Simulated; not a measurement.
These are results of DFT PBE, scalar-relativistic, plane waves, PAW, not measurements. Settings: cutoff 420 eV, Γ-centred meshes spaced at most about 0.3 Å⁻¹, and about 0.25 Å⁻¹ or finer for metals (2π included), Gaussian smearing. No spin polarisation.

All energies are static (0 K, no zero-point motion).

Two forms of MgZn2Te3 were relaxed alike.

A.

```yaml
crystal:
  lattice:
    - [4.12090, 0.00000, 0.00000]
    - [-2.06045, 3.56881, 0.00000]
    - [0.00000, 0.00000, 10.19534]
  atoms:
    - { symbol: Mg, position: [0.00000, 0.00000, 0.00000] }
    - { symbol: Zn, position: [0.33333, 0.66667, 0.33651] }
    - { symbol: Zn, position: [0.66667, 0.33333, 0.66349] }
    - { symbol: Te, position: [0.00000, 0.00000, 0.50000] }
    - { symbol: Te, position: [0.33333, 0.66667, 0.82498] }
    - { symbol: Te, position: [0.66667, 0.33333, 0.17502] }
```

B.

```yaml
crystal:
  lattice:
    - [4.14784, 0.00000, 0.00000]
    - [-2.07392, 3.59214, 0.00000]
    - [0.00000, 0.00000, 20.19699]
  atoms:
    - { symbol: Mg, position: [0.00000, 0.00000, 0.16761] }
    - { symbol: Mg, position: [0.00000, 0.00000, 0.83239] }
    - { symbol: Zn, position: [0.00000, 0.00000, 0.50000] }
    - { symbol: Zn, position: [0.00000, 0.00000, 0.00000] }
    - { symbol: Zn, position: [0.00000, 0.00000, 0.33572] }
    - { symbol: Zn, position: [0.00000, 0.00000, 0.66428] }
    - { symbol: Te, position: [0.33333, 0.66667, 0.08058] }
    - { symbol: Te, position: [0.33333, 0.66667, 0.41793] }
    - { symbol: Te, position: [0.33333, 0.66667, 0.74503] }
    - { symbol: Te, position: [0.66667, 0.33333, 0.25497] }
    - { symbol: Te, position: [0.66667, 0.33333, 0.58207] }
    - { symbol: Te, position: [0.66667, 0.33333, 0.91942] }
```

Question: Which form is favoured at zero pressure, and by what margin per atom?

Answer: They are level within the accuracy (5 meV/atom apart, with B the lower in these runs). A has Mg and Zn ordered on rock salt sites, space group P-3m1 (No. 164), 25.0 Å³/atom and no gap on its mesh; B has Mg and Zn ordered on nickel arsenide sites, space group P-3m1 (No. 164), 25.1 Å³/atom and no gap. Counting Te atoms around Mg and Zn (those within 1.25 times the shortest such distance or 1.15 times the sum of covalent radii, 1.27 where that leaves under three), A and B both have Mg 6, Zn 6. Both come from invented guesses. The lowest form computed isn't among them: it has Mg and Zn ordered on zinc blende sites, space group P3m1 (No. 156), 31.1 Å³/atom and lies 228 meV/atom below the best shown.

For metals, differences of a few meV/atom aren't resolved. Spin–orbit coupling, which can matter for Te, is left out. Cells relaxed within their symmetry can be saddle points. Some candidate types were left out of the draw beforehand, so a known form may be missing.
